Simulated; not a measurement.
# Equation of state of chromium, hcp

Theory: DFT, PBEsol, plane waves (420 eV) with PAW, scalar-relativistic. (PAW data from PBE, frozen cores regenerated.)

The cell is scaled uniformly from the relaxed one, with fractional coordinates and shape fixed. Energies are extrapolated to zero smearing, pressures are those at the given smearing. Magnetic state: non-magnetic.

```tsv
V (Å³/atom)	E − E₀ (meV/atom)	P (GPa)
10.108	163.8	42.64
10.567	67.3	25.44
11.026	15.5	11.43
11.486	0.0	0.02
11.945	14.0	-9.29
12.405	52.2	-16.86
12.864	109.9	-23.01
```

Task: Fit a third-order Birch-Murnaghan equation.

Result: V₀ = 11.48 Å³/atom, B₀ = 257 GPa, B₀′ = 4.1.

Time and hardware: 7 timed runs behind this (PBEsol equation of state; inputs of 2 atoms) took 4.4 to 6.6 s of wall time each (median 5 s), on 2 threads (processor not recorded). The program was a development build.
